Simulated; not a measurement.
Structure search for ScAl4As

Method: DFT PBE, scalar-relativistic, plane waves, PAW. Settings: cutoff 420 eV, Γ-centred meshes spaced at most about 0.3 Å⁻¹, and about 0.25 Å⁻¹ or finer for metals (2π included), Gaussian smearing. Spin is collinear in cells that carry moments; the others ran without spin or lost their moments.

Energies over the elements count from the elements' standard structures at the same level, with no fitted energy shifts.

All energies are static (0 K, no zero-point motion). Larger cells and other orderings weren't all tried, so the list isn't exhaustive. The reference form of As is held partly by dispersion forces, which this level lacks. Another magnetic order may lie lower.

Invented guesses were relaxed alike, and ends that match in structure, energy and magnetic state were merged. ΔE counts from the first row. Coordination counts Al or Sc atoms around As (for each partner element, those within 1.25 times its shortest distance or 1.15 times the sum of covalent radii, where it is the nearest in units of that sum or under 1.3; a plus sign parts groups by distance over the sum of covalent radii). The ends were matched against large subsets of the Crystallography Open Database and the Materials Project, so a missing match doesn't prove that a structure is unreported.

```tsv
#	reached from	type and space group	atoms	Å³/atom	coordination	ΔE (meV/atom)	gap on mesh (eV)	moments	in databases
1	HfTaB4 type (P6/mmm)	P6/mmm (No. 191)	6	18.1	As 2+12	0	0.00	none	no match
2	ZrNi4Sn type (F-43m)	F-43m (No. 216)	6	18.1	As 4	16	0.00	none	no match
3	random cell	P4/mmm (No. 123)	6	24.1	As 8	456	0.00	parallel, 0.4 μB	no match
4	random cell	P4/mmm (No. 123)	6	23.5	As 6	494	0.00	none	no match
5	random cell	F-43m (No. 216)	6	31.0	As 4	749	0.00	none	no match
```

The lowest: Space group P6/mmm (No. 191), hexagonal, a = 4.672 Å, c = 5.735 Å. Sc is surrounded by 2 As at 2.87 Å and 12 Al at 3.09 Å; Al is surrounded by 4 Al at 2.70–2.73 Å, 1 Al at 3.00 Å, 3 As at 3.02 Å and 3 Sc at 3.09 Å; As has 2 Sc at 2.87 Å and 12 Al at 3.02 Å. Its energy over the elements is −0.12 eV/atom. It lies below the elements, which doesn't yet make it stable against other compounds or structures. An observed structure of this formula, if there is one, may be missing.

```cif
data_structure
_symmetry_space_group_name_H-M 'P 1'
_symmetry_Int_Tables_number 1
_cell_length_a 4.6725
_cell_length_b 4.6725
_cell_length_c 5.7352
_cell_angle_alpha 90.000
_cell_angle_beta 90.000
_cell_angle_gamma 120.000
_cell_volume 108.44
loop_
_atom_site_label
_atom_site_type_symbol
_atom_site_fract_x
_atom_site_fract_y
_atom_site_fract_z
_atom_site_occupancy
Sc1 Sc 0.00000 0.00000 0.00000 1
Al1 Al 0.33333 0.66667 0.73826 1
Al2 Al 0.33333 0.66667 0.26174 1
Al3 Al 0.66667 0.33333 0.73826 1
Al4 Al 0.66667 0.33333 0.26174 1
As1 As 0.00000 0.00000 0.50000 1
```

The second: Space group F-43m (No. 216), cubic, a = 7.571 Å. Around Sc lie 12 Al at 3.14 Å and 4 As at 3.28 Å; around Al lie 6 Al at 2.66–2.69 Å, 3 Sc at 3.14 Å and 3 As at 3.14 Å; As has 12 Al at 3.14 Å and 4 Sc at 3.28 Å. The shortest distance is 2.70 Å (Al–Al) in the first and 2.66 Å (Al–Al) in the second. Cells relaxed within their symmetry can be saddle points.

```
Sc Al As
1.0
     0.00000    3.78557    3.78557
     3.78557    0.00000    3.78557
     3.78557    3.78557    0.00000
Sc Al As
1 4 1
Direct
  0.00000 0.00000 0.00000
  0.37439 0.87684 0.37439
  0.37439 0.37439 0.87684
  0.37439 0.37439 0.37439
  0.87684 0.37439 0.37439
  0.75000 0.75000 0.75000
```

Some structure types and database cells were kept out of the candidates from the start, so a known form may be missing.
